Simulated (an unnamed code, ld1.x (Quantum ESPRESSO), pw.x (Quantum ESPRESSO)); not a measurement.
**Pt (Z = 78): does the ultrasoft potential hold in the solid?**

| Item | Value |
| --- | --- |
| Element | platinum (Pt) |
| Generator | ld1.x (Quantum ESPRESSO) 7.5 |
| Type | ultrasoft |
| Functional | PBEsol |
| Relativity | scalar-relativistic |
| Frozen core | [Kr] 4d10 4f14 |
| Valence charge | 18 |
| Reference configuration | 5s2 5p6 5d9 6s1 6p0 |
| Partial waves | 5s (bound): rcut 1.35, rcutus 1.55 bohr; 6s (bound): rcut 1.35, rcutus 1.55 bohr; 5p (bound): rcut 1.60, rcutus 2.00 bohr; 6p (bound, empty): rcut 1.60, rcutus 2.00 bohr; 5d (bound): rcut 2.00, rcutus 2.30 bohr; 5d channel at 2.7 Ry: rcut 2.00, rcutus 2.30 bohr |
| Local potential | all-electron potential smoothed inside 1.25 bohr (lloc = -2) |
| Core correction | none |
| Augmentation charge | PSQ, inside the norm-conserving radii |

Atomic tests: largest excitation error: +34 meV (all-electron minus pseudo) for 5s2 5p6 5d7 6s0 6p0, out of 7 test configurations; lowest eigenvalue of the overlap operator: -0.10 (p channel); it is negative, so in a basis up to 400 Ry S is not positive definite; density cutoff estimated by the generator: 139 Ry.

Crystal test: sc Pt in pw.x 7.5, no spin, 13³ k-points, Fermi–Dirac smearing 0.01 Ry, cutoffs 55/440 Ry. The lattice is a test structure that the element need not adopt, and mesh and smearing are coarse.

pw.x input:

```
&control
  calculation='scf', prefix='x', pseudo_dir='./', outdir='./tmp', tstress=.true., disk_io='low'
/
&system
  ibrav=0, nat=1, ntyp=1, ecutwfc=55, ecutrho=440, nbnd=17,
  occupations='smearing', smearing='fd', degauss=0.01
/
&electrons
  conv_thr=1e-09, mixing_beta=0.4, electron_maxstep=70
/
ATOMIC_SPECIES
Pt 1.0 Pt.UPF
CELL_PARAMETERS angstrom
  2.58920574 0.00000000 0.00000000
  0.00000000 2.58920574 0.00000000
  0.00000000 0.00000000 2.58920574
ATOMIC_POSITIONS crystal
Pt 0.0000 0.0000 0.0000
K_POINTS automatic
13 13 13 0 0 0
```

```bash
pw.x < Pt.scf.in > Pt.scf.out
```

**Question.** How does the run end?

**Answer.** Failed (cdiaghg: S matrix not positive definite). The atomic test gives a lowest overlap eigenvalue of -0.10 in the p channel. The ghost test of this file was not conclusive. Its overlap operator is not positive definite. The log shows:

```
Message from routine setup:
     using ibrav=0 with symmetry is DISCOURAGED, use correct ibrav instead
     lattice parameter (alat)  =       4.8929  a.u.
     unit-cell volume          =     117.1376 (a.u.)^3
     number of electrons       =        18.00
     number of Kohn-Sham states=           17
     kinetic-energy cutoff     =      55.0000  Ry
     charge density cutoff     =     440.0000  Ry
     scf convergence threshold =      1.0E-09
     Exchange-correlation= PBESOL
     number of k points=    84  Fermi-Dirac smearing, width (Ry)=  0.0100
     iteration #  1     ecut=    55.00 Ry     beta= 0.40
     Error in routine cdiaghg (68):
     S matrix not positive definite
```
